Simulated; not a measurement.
This input for PtSb (zincblende structure) was spoiled on purpose:

```yaml
crystal:
  lattice:
    - [0.0, 2.9744776268, 2.9744776268]
    - [2.9744776268, 0.0, 2.9744776268]
    - [2.9744776268, 2.9744776268, 0.0]
  atoms:
    - { symbol: Pt, position: [0.0, 0.0, 0.0] }
    - { symbol: Sb, position: [0.25, 0.25, 0.25] }
basis:
  ecutwfc: 500
  ecutrho_ratio: 4
kpoints:
  mp_grid: { grid: [10, 10, 10] }
hamiltonian:
  xc: r2scan
  pseudopotentials: { kind: nc }
scf:
  occupations: { method: gaussian, width: 0.05 }
  max_iter: 75
output:
  forces: true
  stress: true
magnetization:
  spin_polarized: true
  spin_orbit: true
```

Launched as:
```sh
dft run input.yaml --threads 2 --pin off --max-ram 2662MiB --backend cpu --events-out ev --progress --plain --runs-dir out
```

What is wrong with it?

Spin-orbit coupling on scalar files. Against the sound input: magnetization: {"spin_polarized": true, "spin_orbit": true}; hamiltonian.pseudopotentials: {"kind": "nc"} (the cap on iterations is only a precaution).

What the program printed:

```
Error: 2 input errors — fix all and re-run
  1. inconsistent input (magnetization.spin_orbit, magnetization.noncollinear): true requires noncollinear: true — spin–orbit coupling acts on 2-spinor wavefunctions; set both flags
  2. inconsistent input (magnetization.spin_orbit, hamiltonian.pseudopotentials.kind): true requires a fully-relativistic hamiltonian.pseudopotentials.kind (nc_fr or paw_fr), or kind: all_electron without datasets and paw, which then solves Dirac's equation on LAPW. paw_fr resolves this project's PAW files (source: dft) by j as it reads them
```

The input was refused before any iteration. It ran for 0.02 s on 2 threads of Arm Neoverse V2, on a shared host, peak memory 0.03 GiB. The run before the change (r²SCAN, 500 eV, 10×10×10 mesh) gave:

```tsv
run	P (GPa)	gap on the mesh (eV)	cell moment (μB)	largest force component (eV/Å)
sound	0.0	metal	–	0.000
```

The start was a prototype's sites filled with these elements. The Crystallography Open Database lists the compound in space group P63/mmc, so this is a trial structure.

Of that run: The cell is a metal with an odd number of electrons, and spin polarisation wasn't tried.
